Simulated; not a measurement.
**CdC2: from a trial structure to a relaxed crystal**

Computed with DFT r2SCAN, scalar-relativistic, plane waves, PAW. Cutoff 500 eV, Γ-centred k mesh, Gaussian smearing, collinear spin, first started from parallel moments.

CdC2 was placed on the beta-cristobalite structure type (Fd-3m, No. 227), with Cd in place of Si, C in place of O, at a guessed volume.

```
CELL_PARAMETERS angstrom
0.00000 3.74541 3.74541
3.74541 0.00000 3.74541
3.74541 3.74541 0.00000
ATOMIC_POSITIONS crystal
Cd 0.50000 0.50000 0.50000
Cd 0.75000 0.75000 0.75000
C 0.62500 0.62500 0.62500
C 0.12500 0.62500 0.62500
C 0.62500 0.62500 0.12500
C 0.62500 0.12500 0.62500
```

Cell and atoms relax at zero pressure; the relaxation can't lower the symmetry of the start. After a coarse first stage the cell is made exact in the group found at 0.06 Å.

Energies over the elements count from the elements' standard structures at the same level, with no empirical corrections.

(1) Describe the relaxed structure.

(2) What are its volume, energy, gap and moment?

## Answers

(1) It keeps Fd-3m (No. 227). The result has the beta-cristobalite structure. Conventional cell: a = 9.849 Å. Around Cd lie 4 C at 2.13 Å; around C lie 2 Cd at 2.13 Å.

Space group Fd-3m:1 (No. 227). a = 9.849 Å, b = 9.849 Å, c = 9.849 Å, α = 90.00°, β = 90.00°, γ = 90.00°
```csv
atom,site,symmetry,x,y,z
Cd,8a,-43m,0.5000,0.0000,0.5000
C,16c,.-3m,0.1250,0.1250,0.1250
```

(2) The volume per atom is 39.81 Å³. The density is 1.90 g/cm³, the energy over the elements is 3.95 eV/atom and the gap on the 8×8×8 mesh is 0 eV (a metal). The net moment per atom is 0.67 μB. The largest site moment is 0.64 μB.

The final run used a 8×8×8 mesh on its 6-atom cell and 0.10 eV smearing. The k mesh leaves about 4 meV/atom of noise in metals. The magnetic state reached may not be the lowest. A structure relaxed within its symmetry needn't be a true minimum.

Cost: 3 runs of about 7.4 core-minutes in all, on Intel Xeon Platinum 8488C (Sapphire Rapids) (shared hosts).